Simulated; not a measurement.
# YInO$_{4}$: reading a single point

```
CELL_PARAMETERS angstrom
5.27413 0.01675 0.00576
0.01723 5.57598 0.06930
-0.56604 0.06275 5.20890
ATOMIC_POSITIONS crystal
Y 0.24946 0.77844 0.04385
Y 0.75319 0.23799 0.01592
O 0.50860 0.42806 0.26548
O 0.00482 0.42783 0.72716
O 0.52461 0.57464 0.70899
O 0.97972 0.58739 0.25570
In 0.23908 0.27603 0.47471
In 0.76935 0.72793 0.51453
O 0.07738 0.07621 0.23980
O 0.43766 0.07475 0.74368
O 0.86744 0.92689 0.78974
O 0.58875 0.93678 0.22592
```

Single point with r2SCAN, no spin polarisation. Cutoff 500 eV, PAW datasets, 4×3×4 (shifted by 0, 0.5, 0 steps) k mesh, cold filling (width 0.0595 eV).

Q: Describe some of the short contacts.

A: In–O at 1.83 Å: least valence density 1.05 e/Å³ and ELF 0.25 there. Y–O at 2.14 Å: least valence density 0.58 e/Å³ and ELF 0.20 there. These are pseudo-fields; inside the PAW spheres they differ from the all-electron ones.

Q: How is the charge shared?

A: Bader charges in e: Y +2.26, In +1.99 to +2.03, O -1.23 to -0.96. In the mean Y gives up most and O takes most.

Q: Is the cell too large or too small?

A: The pressure is 13.8 GPa (compression positive), so with the atoms held at these fractions the cell would first expand; the forces are large, so a full relaxation may end otherwise. The principal stresses 4.4, 13.2, 23.8 GPa differ, so its shape would change too.

Q: Where is the largest force?

A: The largest is on In7: 5.63 eV/Å, components (1.35, 4.48, 3.14). It makes 165° with the line to a nearest neighbour, O9 at 1.83 Å, pointing away from it.

Q: Is there a gap?

A: It is a metal, with about 17 states/eV a cell as the mean within 0.25 eV of the Fermi level, mostly O p (95 %).

Origin: a known structure type with other elements, at an estimated volume, so it need not be a known compound. Caveats: many states at the Fermi level without spin polarisation, so a magnetic state may lie lower; the k mesh is coarse if the cell is a metal; atoms or cell far from equilibrium.

Timing: the run behind this (12 atoms in its input) took 3.6 min on one thread (processor not recorded). The program was a development build.
